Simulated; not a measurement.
## A plane-wave run on InBiTe

Input file of the program:

```yaml
crystal:
  lattice:
    - [7.321316, 0.003121, -0.004976]
    - [0.003218, 7.579881, -0.002822]
    - [3.464831, -0.001274, 7.402358]
  atoms:
    - { symbol: Te, position: [0.739532, 0.116209, 0.472567] }
    - { symbol: Te, position: [0.721233, 0.6419, 0.031323] }
    - { symbol: Te, position: [0.225454, 0.859403, 0.555698] }
    - { symbol: Te, position: [0.279775, 0.381342, 0.941842] }
    - { symbol: In, position: [0.867422, 0.287623, 0.118937] }
    - { symbol: In, position: [0.62574, 0.796143, 0.396222] }
    - { symbol: In, position: [0.108364, 0.680401, 0.881036] }
    - { symbol: In, position: [0.385452, 0.207033, 0.616849] }
    - { symbol: Bi, position: [0.722286, 0.092428, 0.936955] }
    - { symbol: Bi, position: [0.747706, 0.621084, 0.594621] }
    - { symbol: Bi, position: [0.246842, 0.927174, 0.079143] }
    - { symbol: Bi, position: [0.251038, 0.406139, 0.44249] }
kpoints:
  mp_grid: { grid: [3, 3, 3], shift: [0.0, 0.0, 0.0] }
magnetization:
  spin_polarized: false
scf:
  occupations: { method: fermi_dirac }
  lower_state_search: "off"
  max_iter: 200
hamiltonian:
  pseudopotentials: { kind: paw }
  xc: r2scan
basis:
  ecutwfc: 500
  fft_grid_basis: typed
output:
  forces: true
  stress: true
  eigenvalues: true
  bader: true
  populations: true
  elf: true
  write_potential: true
  volumetric_format: npy
  dos:
    e_range: [-12, 8]
    de: 0.05
    projected: { site_lists: { Bi: [Bi], In: [In], Te: [Te] } }
checkpoint:
  read: saved_state
```

The saved state is an earlier solution for the same cell, perhaps on another mesh. 

Output (shortened):

```
Free energy (F): -100066.4632 eV
Harris-Foulkes:  -100066.4632 eV  (|F-HF|=1.63e-8)
Internal energy: -100066.1897 eV  (E = F + TS)
E sigma→0 (E₀):  -100066.3264 eV
Entropy (-TS):   -0.2735 eV (-22.793 meV/atom)
Fermi energy:    8.3915 eV
--- Forces (eV/Å), atoms counted from 1 ---
  atom   1  Te     4.3456     0.2724    -1.4584
  atom   2  Te    -1.6860     0.2222     1.1607
  atom   3  Te    -1.3994     0.1106    -0.2901
  atom   4  Te     1.0599    -0.5133     0.8275
  atom   5  In     0.7923     0.7590     1.3133
  atom   6  In    -1.3723     0.0879    -2.5975
  atom   7  In     1.6505     1.0574    -0.6743
  atom   8  In    -1.7909    -0.5724     2.6433
  atom   9  Bi    -1.9231    -1.8234    -1.3883
  atom  10  Bi     2.3949    -2.4256     1.9403
  atom  11  Bi     0.5279     0.5742     0.4191
  atom  12  Bi    -2.5992     2.2509    -1.8955
--- Stress (GPa, compression-positive) ---
        8.4962      -2.2551       1.3881
       -2.2551       4.9310      -0.9881
        1.3881      -0.9881       5.1935
  P = ⅓ Tr σ = 6.2069 GPa (62.069 kbar)
--- Löwdin populations: 12 sites ---
  site symbol       q [e]
     0     Te     15.8944
     1     Te     15.9243
     2     Te     15.9356
     3     Te     15.9000
     4     In     12.9845
     5     In     12.9702
     6     In     12.9842
     7     In     12.9850
     8     Bi     14.9672
     9     Bi     15.0035
    10     Bi     14.9936
    11     Bi     14.9998
  spilling = 0.0026 (of n_electrons = 176.0000)
--- Bader charges: 12 sites ---
  site symbol  charge [e]  shift [e]
     0     Te     -0.4898     0.0016
     1     Te     -0.4961     0.0010
     2     Te     -0.5248     0.0011
     3     Te     -0.5002     0.0011
     4     In      0.5092     0.0008
     5     In      0.5468     0.0017
     6     In      0.5942     0.0018
     7     In      0.5276     0.0019
     8     Bi     -0.0038     0.0006
     9     Bi     -0.0358     0.0005
    10     Bi     -0.0645     0.0000
    11     Bi     -0.0629     0.0005
```

Origin: a cell with some sites substituted, so it need not be a known compound. Caveats: the k mesh is coarse if the cell is a metal; atoms or cell far from equilibrium.

Cost: the run behind this (12 atoms in its input) needed 1.7 min of wall time on 2 threads (processor not recorded). The program was a development build.
